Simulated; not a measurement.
## PbFCl-type ThSeO

The computed numbers are results of PBE with spin–orbit coupling (two-component spinors) in a plane-wave PAW code at 420 eV, Γ-centred 8×8×4 mesh, 0.05 eV Gaussian smearing; PAW files: the program's generated set soft_2.

```
Th O Se
1.0
     4.03715    0.00000    0.00000
     0.00000    4.03715    0.00000
     0.00000    0.00000    7.10286
Th O Se
2 2 2
Direct
  0.50000 0.00000 0.18740
  0.00000 0.50000 0.81260
  0.00000 0.00000 0.00000
  0.50000 0.50000 0.00000
  0.50000 0.00000 0.63641
  0.00000 0.50000 0.36359
```

The start was a prototype's sites filled with these elements; the Crystallography Open Database holds the compound in this structure.

The cell is relaxed to zero pressure at this level.

The cell has space group P4/nmm (read at 0.01 Å). In it the stress is -0.06, -0.06, 0.04, 0.00, 0.00, 0.00 GPa, so the shape isn't fully relaxed, and the largest force component 0.010 eV/Å. Each change below starts from this cell, without further relaxation. Stress is in GPa, positive in compression, in the order xx, yy, zz, yz, xz, xy; energies are counted from the cell above.

One atom was moved along a Cartesian axis, and these forces appeared. Which atom, and about how far?
| atom | Fx (eV/Å) | Fy | Fz |
| --- | --- | --- | --- |
| Th1 | 0.000 | 0.134 | 0.006 |
| Th2 | 0.000 | 0.116 | -0.051 |
| O3 | 0.000 | -0.563 | 0.039 |
| O4 | 0.000 | 0.238 | 0.008 |
| Se5 | 0.000 | 0.031 | -0.004 |
| Se6 | 0.000 | 0.044 | 0.002 |

Atom 3 (O) is moved by 0.08 Å along y; the energy changes by 22.4 meV per cell.

What stress follows from an engineering strain of 3 % in zz, atoms carried along?

-2.83, -2.83, -4.46, 0.00, 0.00, 0.00 GPa; the energy changes by 49.4 meV per cell. The gap on the mesh goes from 0.58 eV to 0.63 eV.
```
atom  Fx (eV/Å)     Fy      Fz
 Th1      0.000  0.000  -0.363
 Th2      0.000  0.000   0.363
  O3      0.000  0.000   0.000
  O4      0.000  0.000   0.000
 Se5      0.000  0.000   0.066
 Se6      0.000  0.000  -0.066
```
The change of the stress over the strain gives a clamped-atom stiffness of about 150 GPa for this component, a secant value that lies under the elastic constant in tension and over it in compression, by several per cent for each per cent of strain.
In a harmonic crystal the energy would rise by V(½Cε² − σ₀ε), with σ₀ the stress of the unstrained cell, = 47.9 meV, which matches.

Kohn–Sham gaps of semilocal functionals lie under measured ones, often by a third or more.

The forces place the stiffest response to layer-normal strain in the Th–O slab. When the cell is stretched along z, each Th is pulled back towards its O plane with 0.363 eV/Å, while Se feels only 0.066 eV/Å. This fits short, strongly polar bonds between Th(IV) and the small, hard oxide ion, against longer and softer contacts to selenide. The bonds run obliquely to the layers, so the stretch also produces considerable in-plane tension.

The O displacement shows that nearest-neighbour springs aren't enough. Th2, whose bonds lie partly along the motion, recoils no more than Th1, whose bonds are perpendicular to it, and the other O recoils most. Long-range Coulomb forces probably explain this: Th–O attraction softens the longitudinal coupling and stiffens the transverse one, while O–O repulsion couples the two anions.

The slight widening of the gap under strain can't be assigned to particular orbitals without band characters. Letting the Th atoms follow their forces would lower the stiffness along z, so the clamped value overstates the static resistance to stretching.

Cost: 3 timed runs behind this (inputs of 6 atoms) took 33 s to 2.6 min of wall time each, on 8 threads (processor not recorded). The program was a development build.
